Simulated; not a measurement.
ThGe2 in the ZrSi2-type structure

Level of theory: DFT, PBE, scalar-relativistic, no spin polarisation; plane waves to 420 eV with PAW datasets, Γ-centred 8×8×8 mesh, 0.05 eV Gaussian smearing. The datasets are the program's generated set soft_2.

```
Th Ge
1.0
     2.08831   -8.45268    0.00000
     2.08831    8.45268    0.00000
     0.00000    0.00000    4.02891
Th Ge
2 4
Direct
  0.60764 0.39236 0.25000
  0.39236 0.60764 0.75000
  0.95150 0.04850 0.25000
  0.04850 0.95150 0.75000
  0.24897 0.75103 0.25000
  0.75103 0.24897 0.75000
```

The start was a prototype's sites filled with these elements, not a measured cell.

The run above is the reference. The same cell was run again with other input settings; several of them aren't fit for production, so the rows show the settings' effect and aren't properties of the material.

| keys changed | outcome | ΔE (meV/atom) | P (GPa) | gap on the mesh (eV) | cell moment (μB) | largest force component (eV/Å) | SCF iterations | rough core-seconds | new warnings |
| --- | --- | --- | --- | --- | --- | --- | --- | --- | --- |
| none (reference) | converged | 0.0 | 0.0 | metal | – | 0.003 | – | – | – |
| hamiltonian.hubbard: {"sites": [{"species": "Th", "l": "f", "u_eff": 8.0}], "double_counting": "fll"} | converged | – | 3.1 | metal | – | 0.078 | 10 | 90 | filled band counts differ across k points |
| crystal.symmetry: {"detect": false}; kpoints.mp_grid.grid: [8, 8, 8] → [3, 3, 3] | converged | -10.1 | 0.2 | metal | – | 0.248 | 8 | 12 | – |
| hamiltonian.dispersion: "d4" | converged | – | -2.9 | metal | – | 0.019 | 8 | 50 | – |
| hamiltonian.xc: "pbe" → "revpbe"; basis.xc_grid: 4 | converged | – | 1.2 | metal | – | 0.020 | 8 | 70 | – |
| scf.lower_state_search: "off" | converged | 0.0 | 0.0 | metal | – | 0.003 | 8 | 50 | – |

ΔE is the energy with the smearing extrapolated to zero. It is left out where the change alters the Hamiltonian or the spin treatment. The varied runs start from atomic densities (corrected by the program's trained start where that serves), with the default search for lower states unless a row changes it.

What happens with these changes: hamiltonian.pseudopotentials: {"kind": "nc"}; scf.lower_state_search: "off"; scf.initial_density.chi_scale: 0.1?

outcome converged, P (GPa) -6.7, gap on the mesh (eV) metal, largest force component (eV/Å) 0.531, SCF iterations 10, rough core-seconds 70, new warnings cutoff below recommended.

Other pseudopotential files need their own cutoff; where it is too low, pressure and moments show the cutoff and not the files.

The pair part of a dispersion correction pulls inward (a three-body part mostly pushes out), and in metals and ionic crystals with large ions it often overbinds.

3 further runs (cut off, refused for memory, with changed atoms or starts, or in doubt) are left out.

Of the reference: Spin–orbit coupling, which matters for such heavy elements, is left out.

Hardware used for the timed runs behind this: 4 threads of Intel Xeon Platinum 8175M (Skylake/Cascade Lake). The hosts were shared, and the program was a development build.
